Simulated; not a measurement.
Theory: DFT PBE, scalar-relativistic, plane waves, PAW. Several structures of Al2GaP3 were relaxed, and the powder pattern of one of them was computed from 10° to 70° in 2θ (λ = 1.5406 Å; lines under 1 % are left out).

Cu Kα1 powder pattern (kinematic, no thermal factors).
```csv
2θ (°),relative intensity
15.19,29
15.19,15
20.61,44
26.46,100
26.47,50
27.91,87
29.98,72
29.99,36
30.65,6
30.65,3
31.92,11
31.92,5
33.78,13
38.84,34
38.84,17
40.93,1
40.93,1
40.94,5
41.92,5
41.93,3
43.41,7
43.41,7
45.30,6
46.71,39
46.72,78
50.26,1
50.27,1
50.27,6
50.69,78
50.69,39
53.23,4
54.48,12
54.50,6
55.29,24
55.30,47
56.51,11
56.52,6
56.91,2
58.87,3
58.89,3
60.01,2
60.40,2
60.41,2
62.31,8
62.33,4
64.56,3
65.67,2
66.72,1
```

Question: Which structure gives it?
A.

Space group Cmc2_1 (No. 36). a = 11.660 Å, b = 6.729 Å, c = 6.389 Å, α = 90.00°, β = 90.00°, γ = 90.00°
```csv
atom,site,symmetry,x,y,z
Al,8b,1,0.8332,0.3335,0.5001
Ga,4a,m..,0.0000,0.8335,0.4989
P,8b,1,0.6668,0.1666,0.6259
P,4a,m..,0.0000,0.1672,0.6241
```

B.

Space group I-4m2 (No. 119). a = 3.896 Å, b = 3.896 Å, c = 16.512 Å, α = 90.00°, β = 90.00°, γ = 90.00°
| atom | site | symmetry | x | y | z |
| --- | --- | --- | --- | --- | --- |
| Al | 4e | 2mm. | 0.0000 | 0.0000 | 0.3333 |
| Ga | 2a | -4m2 | 0.0000 | 0.0000 | 0.0000 |
| P | 4f | 2mm. | 0.0000 | 0.5000 | 0.4163 |
| P | 2d | -4m2 | 0.5000 | 0.0000 | 0.2500 |

C.

Space group P3m1 (No. 156). a = 3.895 Å, b = 3.895 Å, c = 9.538 Å, α = 90.00°, β = 90.00°, γ = 120.00°
```json
{"atom": "Al", "site": "1b", "symmetry": "3m.", "x": "0.3333", "y": "0.6667", "z": "0.3332"}
{"atom": "Al", "site": "1c", "symmetry": "3m.", "x": "0.6667", "y": "0.3333", "z": "0.6665"}
{"atom": "Ga", "site": "1a", "symmetry": "3m.", "x": "0.0000", "y": "0.0000", "z": "0.0001"}
{"atom": "P", "site": "1a", "symmetry": "3m.", "x": "0.0000", "y": "0.0000", "z": "0.2505"}
{"atom": "P", "site": "1c", "symmetry": "3m.", "x": "0.6667", "y": "0.3333", "z": "0.9162"}
{"atom": "P", "site": "1b", "symmetry": "3m.", "x": "0.3333", "y": "0.6667", "z": "0.5834"}
```

Answer: A. Its strongest line, at 2θ = 26.46°, has d = λ/(2 sin θ) = 3.366 Å and is the (3 1 0) reflection of the conventional Cmc2_1 cell with a = 11.660 Å, b = 6.729 Å, c = 6.389 Å. The others have their strongest lines at 28.0° (B); 28.0° (C).

The cells needn't be stable.
